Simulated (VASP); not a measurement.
# NaCl: RPA energy

NaCl, Fm-3m (no. 225), 2 atoms in the cell. PBE, RPA; PAW potentials Cl_GW, Na_sv_GW (PBE set).

Procedure: four steps.

## Input

INCAR.step1:
```
ALGO = Normal
EDIFF = 1E-8
ENCUT = 400
GGA = PE
ISMEAR = 0
LASPH = T
LCHARG = F
LREAL = F
LWAVE = T
PREC = Accurate
SIGMA = 0.05
```

INCAR.step2:
```
AEXX = 1.0
AGGAC = 0.0
ALDAC = 0.0
ALGO = Eigenval
EDIFF = 1E-8
ENCUT = 400
GGA = PE
ISMEAR = 0
LASPH = T
LCHARG = F
LHFCALC = T
LREAL = F
LWAVE = F
NELM = 1
PREC = Accurate
PRECFOCK = Fast
SIGMA = 0.05
```

INCAR.step3:
```
ALGO = Exact
EDIFF = 1E-8
ENCUT = 400
GGA = PE
ISMEAR = 0
LASPH = T
LCHARG = F
LREAL = F
LWAVE = T
NBANDS = 821
NELM = 1
PREC = Accurate
SIGMA = 0.05
```

INCAR.step4:
```
ALGO = ACFDT
EDIFF = 1E-8
ENCUT = 400
ESF_SPLINES = T
GGA = PE
ISMEAR = 0
LASPH = T
LCHARG = F
LREAL = F
LWAVE = F
NBANDS = 824
NOMEGA = 12
PREC = Accurate
PRECFOCK = Fast
SIGMA = 0.05
```

KPOINTS:
```
k-points
0
Gamma
  2 2 2
```

POSCAR:
```
NaCl
1.0
    0.0000000000      2.7940632177      2.7940632177
    2.7940632177      0.0000000000      2.7940632177
    2.7940632177      2.7940632177      0.0000000000
Cl Na
1 1
Direct
    0.5000000000      0.5000000000      0.5000000000
    0.0000000000      0.0000000000      0.0000000000
```

Commands (each step's output is kept before the next begins):
```
cat potpaw_PBE.64/Cl_GW/POTCAR potpaw_PBE.64/Na_sv_GW/POTCAR > POTCAR
cp INCAR.step1 INCAR
mpirun -np 4 vasp_std > vasp.out
cp INCAR.step2 INCAR
mpirun -np 4 vasp_std > vasp.out
cp INCAR.step3 INCAR
mpirun -np 4 vasp_std > vasp.out
cp INCAR.step4 INCAR
mpirun -np 4 vasp_std > vasp.out
```

## Result

- RPA correlation energy, extrapolated (eV): -19.425
- RPA correlation energy without the interpolated long-wave part (eV): -19.184
- Correlation energy at the largest cutoff (eV): -16.852
- Total energy with exact exchange and no correlation (eV): -14.651
- Total energy in the RPA (eV): -34.076

Correlation energy against the response cutoff (eV per cell); the program extrapolates from these:

| ENCUTGW (eV) | Correlation energy |
|---|---|
| 266.7 | -16.85 |
| 254 | -16.64 |
| 241.9 | -16.42 |
| 230.4 | -16.18 |
| 219.4 | -15.93 |
| 208.9 | -15.67 |
| 199 | -15.41 |
| 189.5 | -15.12 |

The starting orbitals have a gap of 5.14 eV on the mesh.

Limits: The cell's absolute correlation energy isn't converged; only differences at like settings carry meaning.

VASP 6.6.1 took 49 s on 4 cores (Intel Xeon Platinum 8259CL @ 2.50GHz (Skylake/Cascade Lake)), a shared host.
